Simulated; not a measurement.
# Structure search for Mg3NbO2

The calculation used DFT PBE, scalar-relativistic, plane waves, PAW. All cells share a 420 eV cutoff and Γ-centred k meshes spaced at most about 0.3 Å⁻¹ (about 0.25 or finer for metals, 2π included). Spin is collinear in cells that carry moments; the others ran without spin or lost their moments.

Energies over the elements count from the elements' standard structures at the same level (O₂ as a molecule), with no fitted energy shifts.

All energies are static (0 K, no zero-point motion). The comparison covers the computed candidates alone. In P6/mmm at 13.7 Å³/atom, P4/mmm, R-3m, P-6m2 an odd number of electrons in the primitive cell allows no gap without spin; a larger cell or a magnetic state could open one. A magnetic state wasn't ruled out in cells without spin, among them P6/mmm at 13.7 Å³/atom, P4/mmm, R-3m, P-6m2. Another magnetic order may lie lower.

Invented guesses were relaxed alike, and ends that match in structure, energy and magnetic state were merged. ΔE counts from the first row. Coordination counts O atoms around Mg and Nb (those within 1.25 times the shortest such distance or 1.15 times the sum of covalent radii; the shortest distance is added where it is long for a bond; a slash parts the counts of unlike sites). The ends were matched against large subsets of the Crystallography Open Database and the Materials Project, so a missing match doesn't prove that a structure is unreported.

```
#            reached from  type and space group  atoms  Å³/atom                          coordination  ΔE (meV/atom)  gap on mesh (eV)           moments  in databases
1  NdAl2Pt3 type (P6/mmm)      P6/mmm (No. 191)      6     13.7                 Mg 4, Nb 6 from 3.4 Å              0              0.00              none      no match
2  Er2Mg3Ru type (P4/mmm)      P4/mmm (No. 123)      6     14.3  Mg 4 from 2.6 Å/2+8 from 4.2 Å, Nb 8            129              0.00              none      no match
3             random cell      P6/mmm (No. 191)      6     19.4                 Mg 2, Nb 6 from 3.8 Å            451              0.00  parallel, 2.1 μB      no match
4    Ho2AlFe3 type (R-3m)        R-3m (No. 166)      6     29.0                            Mg 2, Nb 2            474              0.00              none      no match
5             random cell       P-6m2 (No. 187)      6     23.5                            Mg 1, Nb 2           1395              0.00              none      no match
```

The lowest: Space group P6/mmm (No. 191), hexagonal, a = 5.867 Å, c = 2.750 Å. Around Mg lie 4 O at 2.18 Å, 2 Mg at 2.75 Å, 4 Mg at 2.93 Å and 4 Nb at 3.24 Å; Nb has 2 Nb at 2.75 Å and 12 Mg at 3.24 Å; O has 6 Mg at 2.18 Å. Its energy over the elements is −1.03 eV/atom. It lies below the elements, which doesn't yet make it stable against other compounds or structures. An observed structure of this formula, if there is one, may be missing.

```cif
data_structure
_symmetry_space_group_name_H-M 'P6/mmm'
_symmetry_Int_Tables_number 191
_cell_length_a 5.8670
_cell_length_b 5.8670
_cell_length_c 2.7503
_cell_angle_alpha 90.000
_cell_angle_beta 90.000
_cell_angle_gamma 120.000
_cell_volume 81.99
loop_
_atom_site_label
_atom_site_type_symbol
_atom_site_symmetry_multiplicity
_atom_site_Wyckoff_symbol
_atom_site_fract_x
_atom_site_fract_y
_atom_site_fract_z
_atom_site_occupancy
Mg1 Mg 3 g 0.50000 0.00000 0.50000 1
Nb1 Nb 1 a 0.00000 0.00000 0.00000 1
O1 O 2 c 0.33333 0.66667 0.00000 1
```

The second: Space group P4/mmm (No. 123), tetragonal, a = 2.822 Å, c = 10.763 Å. Mg on a site of symmetry 4mm has 4 O at 2.63 Å, 4 Mg at 2.82 Å, 1 Nb at 2.92 Å and 4 Mg at 3.17 Å; around Mg on a site of symmetry 4/mmm lie 4 Mg at 2.82 Å and 8 Mg at 3.17 Å; Nb is surrounded by 8 O at 2.33 Å, 4 Nb at 2.82 Å and 2 Mg at 2.92 Å; O is surrounded by 4 Nb at 2.33 Å, 1 O at 2.42 Å, 4 Mg at 2.63 Å and 4 O at 2.82 Å. Counting O atoms around Mg and Nb, the first has Mg 4, Nb 6 from 3.4 Å and the second has Mg 4 from 2.6 Å/2+8 from 4.2 Å, Nb 8. Cells relaxed within their symmetry can be saddle points. Some structure types and database cells were kept out of the candidates from the start, so a known form may be missing.
